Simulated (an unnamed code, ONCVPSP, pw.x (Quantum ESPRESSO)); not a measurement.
**Equation-of-state test of one ONCV potential (beryllium)**

ONCVPSP 4.0.1.1 (patched build) input, shortened (lines: element, Z, core and valence counts, functional; n l f; lmax; l rc ep ncon nbas qcut; lloc lpopt rc5 dvloc0; l nproj debl; icmod fcfact rcfact), PBE, scalar-relativistic:

```
  Be 4.00    0    3        4      upf
    1    0    2.00
    2    0    1.75
    2    1    0.25
    2
    0    0.90    0.00    3    6   11.40
    1    4.00    0.00    4    8    2.90
    2    3.75    0.25    4    9    2.20
    4    5    0.65    0.00
    0    2    2.10
    1    2    2.70
    2    2    2.00
    0    0.00    0.00
```

Atomic tests: cutoffs needed: 55 Ha and 65 Ha (the cutoffs (Ha) at which the residual kinetic energy of the hardest occupied pseudo-wave falls to 1 and 0.1 mHa per electron); ghost test: no bound ghost flagged; no localised positive-energy state flagged; largest excitation error: +72 meV (all-electron minus pseudo) for 1s2 2s0 2p0, out of 4 test configurations.

Crystal test: bcc Be in pw.x 7.5, no spin, 18³ k-points, Fermi–Dirac smearing 0.01 Ry, cutoffs 150/600 Ry. The reference is all-electron LAPW (unnamed code) with the same functional, mesh and smearing; V0 and B0 come from Birch–Murnaghan fits to the pressures at five volumes. Errors are pseudo minus all-electron; Δ is the rms difference of the E(V) curves that follow from these fits, minima aligned, over ±6 % about the mean V0. Mesh and smearing are coarse, so the numbers serve the comparison and aren't converged zero-temperature values; the lattice is a test structure that the element need not adopt.

All-electron: a0 = 2.501 Å (V0 = 7.82 Å³/atom), B0 = 122.0 GPa.

Problem. How far does the potential miss the all-electron equation of state?

Solution. mean pressure error (GPa): -34.93. The pressure does not cross zero within the volumes sampled, so no fit is given. The largest radius (4.00 bohr) exceeds half the bond length (2.05 bohr), so the spheres overlap, which is one possible source of error among others. This is a poor potential for the solid. The pseudo pressure rises with volume over the whole range, a mechanical instability.

| V (Å³/atom) | P all-electron (GPa) | P pseudo (GPa) |
| --- | --- | --- |
| 7.430 | 6.89 | -56.23 |
| 7.625 | 3.27 | -43.90 |
| 7.821 | 0.04 | -33.08 |
| 8.017 | -2.85 | -23.73 |
| 8.212 | -5.43 | -15.78 |

Problem. At the middle volume, how do free energy and pressure move when the wave cutoff is lowered (ecutrho kept at four times it)?

Solution.

| cutoff (Ry) | shift of F (meV/atom) | shift of P (GPa) |
| --- | --- | --- |
| 68 | +3835.8 | -268.34 |
| 90 | +583.0 | -68.78 |
| 120 | +14.0 | -3.77 |

The run at the middle volume (195 k-points, 6 iterations) took about 36 s on one core of a shared host (Neoverse-N1, 64 threads, 124 GiB, load 53).
